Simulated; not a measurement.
Computed with DFT PBE, scalar-relativistic, plane waves, PAW. All cells share a 420 eV cutoff and Γ-centred k meshes spaced at most about 0.3 Å⁻¹ (2π included). No spin polarisation.

Each guess is relaxed in cell and atoms at zero pressure, on a coarse mesh first where it starts far from rest and then on a converged one. The steps can't lower the symmetry of the start, but it can rise. Energies are static (0 K, no zero-point motion).

Two unrelaxed guesses for Mg2Zn3S5:

A.

```yaml
crystal:
  lattice:
    - [-1.90654, 1.90654, 13.48130]
    - [1.90654, -1.90654, 13.48130]
    - [1.90654, 1.90654, -13.48130]
  atoms:
    - { symbol: Mg, position: [0.20000, 0.20000, 0.00000] }
    - { symbol: Mg, position: [0.80000, 0.80000, 0.00000] }
    - { symbol: Zn, position: [0.60000, 0.60000, 0.00000] }
    - { symbol: Zn, position: [0.40000, 0.40000, 0.00000] }
    - { symbol: Zn, position: [0.00000, 0.00000, 0.00000] }
    - { symbol: S, position: [0.70000, 0.70000, 0.00000] }
    - { symbol: S, position: [0.30000, 0.30000, 0.00000] }
    - { symbol: S, position: [0.90000, 0.90000, 0.00000] }
    - { symbol: S, position: [0.50000, 0.50000, 0.00000] }
    - { symbol: S, position: [0.10000, 0.10000, 0.00000] }
```

B.

```yaml
crystal:
  lattice:
    - [1.90654, 1.10074, 15.56686]
    - [-1.90654, 1.10074, 15.56686]
    - [0.00000, -2.20149, 15.56686]
  atoms:
    - { symbol: Mg, position: [0.40000, 0.40000, 0.40000] }
    - { symbol: Mg, position: [0.60000, 0.60000, 0.60000] }
    - { symbol: Zn, position: [0.00000, 0.00000, 0.00000] }
    - { symbol: Zn, position: [0.80000, 0.80000, 0.80000] }
    - { symbol: Zn, position: [0.20000, 0.20000, 0.20000] }
    - { symbol: S, position: [0.70000, 0.70000, 0.70000] }
    - { symbol: S, position: [0.10000, 0.10000, 0.10000] }
    - { symbol: S, position: [0.50000, 0.50000, 0.50000] }
    - { symbol: S, position: [0.90000, 0.90000, 0.90000] }
    - { symbol: S, position: [0.30000, 0.30000, 0.30000] }
```

**Question.** Which guess leads to the lower structure, and by how much?

**Answer.** A ends lower, by 6 meV/atom. A: I4/mmm at 19.6 Å³/atom → I4/mmm at 17.1 Å³/atom; B: R-3m at 19.6 Å³/atom → R-3m at 17.1 Å³/atom. Counting S atoms around Mg and Zn (those within 1.25 times the shortest such distance or 1.15 times the sum of covalent radii, 1.27 where that leaves under three), the end of A and the end of B both have Mg 6, Zn 6. End of A. Conventional cell: a = 3.647 Å, c = 25.765 Å. Mg is surrounded by 6 S at 2.58–2.66 Å; Zn on a site of symmetry 4mm has 6 S at 2.53–2.58 Å; S on a site of symmetry 4mm is surrounded by 5 Mg at 2.58–2.66 Å and 1 Zn at 2.58 Å; 3 more sites not described. End of B. Conventional cell: a = 3.650 Å, c = 44.584 Å. Around Mg lie 6 S at 2.61 Å; around Zn on a site of symmetry -3m lie 6 S at 2.56 Å; around S on a site of symmetry 3m lie 3 Zn at 2.56 Å and 3 Mg at 2.61 Å; 3 more sites not described.

Ends held by symmetry can be saddle points. Neither end is the lowest form computed: that has Mg and Zn ordered on zinc blende sites, space group I-4m2 (No. 119) and lies 182 meV/atom below the better end. Some structure types and database cells were kept out of the candidates from the start, so a known form may be missing.
